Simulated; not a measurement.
All numbers below come from DFT PBE, scalar-relativistic, plane waves, PAW. Cutoff 420 eV, Γ-centred meshes of about 0.25 Å⁻¹ or finer for metals and 0.3 Å⁻¹ for insulators (2π included), Gaussian smearing. No spin polarisation.

These are static total energies at zero pressure.

Two forms of Au2S2O were relaxed alike.

A. Space group Immm (No. 71), orthorhombic, a = 3.474 Å, b = 5.385 Å, c = 9.643 Å. S is surrounded by 2 Au at 2.39 Å and 2 Au at 2.70 Å; around Au lie 2 O at 2.30 Å, 2 S at 2.39 Å, 2 S at 2.70 Å and 1 Au at 3.03 Å; O is surrounded by 4 Au at 2.30 Å.

B. Space group P4mm (No. 99), tetragonal, a = 4.184 Å, c = 8.001 Å. S on its first site is surrounded by 1 O at 1.49 Å and 4 Au at 2.65 Å; S on its second site is surrounded by 4 Au at 2.51 Å; Au has 4 S at 2.51–2.65 Å and 4 Au at 2.96 Å; O is surrounded by 1 S at 1.49 Å.

Problem. Which is lower in energy, and by how much?

Solution. B is lower, by 293 meV/atom. A has space group Immm (No. 71), 18.0 Å³/atom and no gap on its mesh; B has space group P4mm (No. 99), 28.0 Å³/atom and no gap. Counting Au or S atoms around O (for each partner element, those within 1.25 times its shortest distance or 1.15 times the sum of covalent radii, where it is the nearest in units of that sum or under 1.3), A has O 4 and B has O 1. Both come from trial cells of a structure search.

No dispersion correction is applied, so the spacing and binding between layers, chains or molecules are poorly described (P4mm), and this can change margins and order among such cells. These runs have no spin–orbit coupling, which can matter for Au. Trial moments fell under 0.15 μB along the way in Immm and P4mm; another start might hold them. B has imaginary phonons (to 137i cm⁻¹), so it is a saddle point at this level. Other cells relaxed within their symmetry can be saddle points.

Wall times, where recorded: PBE single point (4 runs, 5 atoms), 24 to 31 s each on one thread; PBE cell relaxation (2 runs, 5 atoms), 2.5 to 3 min each on one thread; PBE phonon run, 7.1 min on 3 threads. They ran on Arm Neoverse V1. Launch command of the longest: `dft run input.yaml --threads 3 --pin off --max-ram 7680MiB --backend cpu --events-out ev --progress --plain --runs-dir out`. This isn't a like-for-like benchmark. The hosts were shared, so the times are rough. The program was a development build.
